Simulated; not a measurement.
This Si structure is the end of a relaxation. The cell was found from a structure generator's guess, not taken from experiment.

Method: DFT PBE, scalar-relativistic, plane waves, PAW. Cutoff 420 eV, Γ-centred mesh, Gaussian smearing, no spin polarisation.

```cif
data_structure
_symmetry_space_group_name_H-M 'P 1'
_symmetry_Int_Tables_number 1
_cell_length_a 2.5323
_cell_length_b 2.5323
_cell_length_c 2.5323
_cell_angle_alpha 90.000
_cell_angle_beta 90.000
_cell_angle_gamma 90.000
_cell_volume 16.24
loop_
_atom_site_label
_atom_site_type_symbol
_atom_site_fract_x
_atom_site_fract_y
_atom_site_fract_z
_atom_site_occupancy
Si1 Si 0.00000 0.00000 0.00000 1
```

Energies count from the standard state of Si at the same level.

(1) What space group does it have?

(2) How far does it lie from the standard state of Si?

(3) Is it a metal?

## Answers

(1) Pm-3m (No. 221), the simple cubic type. Conventional cell: a = 2.532 Å. Si has 6 Si at 2.53 Å.

(2) +0.35 eV/atom. So it is a metastable form at best.

(3) Yes, bands cross the Fermi level on the 22×22×22 mesh.

The last run used a 22×22×22 mesh for its 1-atom cell and Gaussian smearing of 0.10 eV. Symmetry constrained the relaxation, so the result can be a saddle point.

Wall time of the runs, where recorded: PBE single point (2 atoms), 2 s; PBE cell relaxation (2 runs), 22 to 35 s each. They ran on one thread of Arm Neoverse N1. This isn't a like-for-like benchmark. The hosts were shared, so the times are rough. The program was a development build.
